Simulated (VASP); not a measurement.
A run of VASP 6.6.1 is set up as follows.

Contents of INCAR:

```
SYSTEM = AlGaN2
ALGO = Normal
EDIFF = 1E-6
ENCUT = 520
GGA = PE
ISIF = 2
ISMEAR = -1
LASPH = .TRUE.
LCHARG = .FALSE.
LREAL = .FALSE.
LWAVE = .FALSE.
NBANDS = 21
NELM = 100
PREC = Accurate
SIGMA = 0.02
```

The input KPOINTS:

```
k-points
0
G
  10 10 10
  0 0 0
```

POSCAR

```
AlGaN2
1.0
    1.5834011324      0.9141770700      5.1713629619
   -1.5834011324      0.9141770700      5.1713629619
    0.0000000000     -1.8283541401      5.1713629619
Al Ga N
1 1 2
Direct
    1.0002264232      0.0002264232      0.0002264232
    0.4998317820      0.4998317820      0.4998317820
    0.3723568121      0.3723568121      0.3723568121
    0.8775849826      0.8775849826      0.8775849826
```

Potentials or basis: VASP PAW PBE potentials, release 64 (Al, Ga_d, N).

Launch:

```sh
$ cat potpaw_PBE.64/Al/POTCAR potpaw_PBE.64/Ga_d/POTCAR potpaw_PBE.64/N/POTCAR > POTCAR
$ mpirun -np 1 vasp_std > vasp.out
```

(1) What does it give for the band gap on the k mesh?

(2) Predict the pressure.

(3) Predict the largest force.

Results:

(1) 2.51 eV, direct.

(2) -0.4 GPa.

(3) 0.094 eV/Å.

The PBE single point behind this (4 atoms in its input) took 2.3 min on one MPI rank of Intel Xeon Platinum 8488C (Sapphire Rapids). The host was shared with other jobs.
